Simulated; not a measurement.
These are results of an electronic-structure code, DFT PBE, scalar-relativistic, plane waves, PAW, and for the lanthanide a 4f-in-core norm-conserving potential, not measurements. Cutoff 770 eV, Γ-centred meshes of about 0.25 Å⁻¹ or finer for metals and 0.3 Å⁻¹ for insulators (2π included), Gaussian smearing. No spin polarisation.

Relaxed structures of ErBe, with energies over the first row. Coordination counts all near atoms (those within 1.25 times the shortest distance at each site; a plus sign parts nearer from farther groups).

| # | form | sites | V (Å³/atom) | coordination | ΔE (meV/atom) |
| --- | --- | --- | --- | --- | --- |
| 1 | caesium chloride type, Pm-3m | Er 1b; Be 1a | 19.1 | Er 8+6, Be 8+6 | 0 |
| 2 | P4/nmm | Er 2c; Be 2c | 18.8 | Er 9+4, Be 4 | 185 |

A further structure, relaxed alike:

```
Er Be
1.0
     3.63216    0.00000    0.00000
    -1.81608    3.14554    0.00000
     0.00000    0.00000    7.50274
Er Be
2 2
Direct
  0.33333 0.66667 0.25000
  0.66667 0.33333 0.75000
  0.00000 0.00000 0.00000
  0.00000 0.00000 0.50000
```

Q: Place it among the others.

A: It is the highest, 308 meV/atom above row 1, with space group P6_3/mmc (No. 194) and 21.4 Å³/atom. Counting all near atoms, this cell has Er 6, Be 6 and row 1 has Er 8+6, Be 8+6. Er has 6 Be at 2.81 Å and 6 Er at 3.63 Å; Be is surrounded by 6 Er at 2.81 Å.

Even the lowest cell shown lies +0.09 eV/atom against the elements' standard structures at this level. With atoms moved at random, row 1 came back. Row 2 and the further cell had no clear such test and can be saddle points. Some types were kept out of the candidates beforehand, so the set may lack a known form.

The lanthanide is trivalent by construction, without f bands, f moments or other valences. The reference runs of the other elements, and any phases without the lanthanide, used 420 eV, which shifts energies against them by under 10 meV/atom. The lanthanide's reference is the lowest of its hcp, dhcp and fcc cells.

Wall-clock times, where recorded: PBE cell relaxation (3 runs, 2 to 4 atoms), 76 s to 6.3 min each on one thread; PBE phonon run, 33 min on 3 threads. They ran on Intel Xeon at 2.5 GHz (Skylake/Cascade Lake). Launch command of the longest: `dft run input.yaml --threads 3 --pin off --max-ram 8448MiB --backend cpu --events-out ev --progress --plain --runs-dir out`. The times give a sense of scale, and aren't a controlled comparison. The hosts were shared, and the program was a development build.
